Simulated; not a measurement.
Level of theory: DFT PBE, scalar-relativistic, plane waves, PAW. All cells share a 420 eV cutoff and Γ-centred k meshes spaced at most about 0.3 Å⁻¹ (2π included). No spin polarisation in the final relaxations.

All energies are static (0 K, no zero-point motion).

Two forms of HfSiO₄ were relaxed alike.

A.

```
CELL_PARAMETERS angstrom
-2.91621 2.91621 4.13181
2.91621 -2.91621 4.13181
2.91621 2.91621 -4.13181
ATOMIC_POSITIONS crystal
Hf 0.25000 0.75000 0.50000
Si 0.00000 0.00000 0.00000
O 0.65752 0.87858 0.76433
O 0.12142 0.88575 0.77895
O 0.11425 0.89319 0.23567
O 0.10681 0.34248 0.22105
```

B.

```
CELL_PARAMETERS angstrom
3.19364 -3.28994 0.00000
3.19364 3.28994 0.00000
0.00000 0.00000 2.97468
ATOMIC_POSITIONS crystal
Hf 0.50000 0.50000 0.50000
Si 0.00000 0.00000 0.00000
O 0.82188 0.17812 0.50000
O 0.72133 0.72133 0.00000
O 0.27867 0.27867 0.00000
O 0.17812 0.82188 0.50000
```

Task: Which would you expect to be lower, and how large is the difference?

Result: A is lower, by 186 meV/atom. A has space group I-4 (No. 82), 23.4 Å³/atom and a gap of 4.77 eV on its mesh; B has Hf and Si ordered on rutile sites, space group Cmmm (No. 65), 10.4 Å³/atom and a gap of 1.81 eV. Counting O atoms around Hf and Si (those within 1.25 times the shortest such distance or 1.15 times the sum of covalent radii, 1.27 where that leaves under three), A has Hf 4, Si 4 and B has Hf 6, Si 6. The lower one is the more open, so pressure narrows the difference. In A, around Hf lie 4 O at 1.94 Å; Si is surrounded by 4 O at 1.63 Å; around O lie 1 Si at 1.63 Å and 1 Hf at 1.94 Å. In B, Hf is surrounded by 6 O at 2.05–2.12 Å and 2 Hf at 2.97 Å; Si has 2 O at 1.78 Å and 4 O at 1.89 Å; around O on a site of symmetry m2m lie 2 Si at 1.89 Å and 1 Hf at 2.12 Å; 1 more site not described. Both come from invented guesses. The part of the Crystallography Open Database at hand lists HfSiO4 in space group No. 141, which no cell shown has.

These runs have no spin–orbit coupling, which can matter for Hf. Kohn–Sham gaps at this level usually fall short of measured ones. With atoms moved at random, I-4 came back. Other cells relaxed within their symmetry can be saddle points.

The preference for A follows mainly from silicon. Its short, strongly covalent Si–O bonds favour tetrahedra at ordinary pressure, and A keeps these at 1.63 Å. B forces silicon into octahedra, a high-pressure habit, and the repeat it shares with the larger hafnium stretches four of the six Si–O bonds to 1.89 Å. Hafnium pulls the other way: four oxygens are too few for so large a d⁰ cation, so the 186 meV/atom is probably a net balance in which silicon's penalty outweighs hafnium's gain. PBE's tendency to favour open frameworks may add to it.

The smaller gap of B probably reflects broader bands in the dense packing and weakened Si–O bonds, rather than Hf–Hf bonding, for which Hf(IV) has no d electrons.

Hafnon, the known silicate, satisfies both cations, joining SiO₄ tetrahedra to eightfold hafnium in a dense lattice. The ordering therefore ranks two compromises and doesn't make A the ground state, nor does it show that compression would yield B rather than a hafnon-like or other dense phase.

Run times: of two of the runs behind this (PBE cell relaxation; inputs of 6 atoms), the shorter took 44 s of wall time and the longer 1.7 min, on one thread of Intel Xeon at 2.5 GHz (Skylake/Cascade Lake). Launch command: `dft run input.yaml --threads 1 --pin off --max-ram 2560MiB --backend cpu --events-out ev --progress --plain --runs-dir out`. The hosts were shared, so the times are rough. The program was a development build.
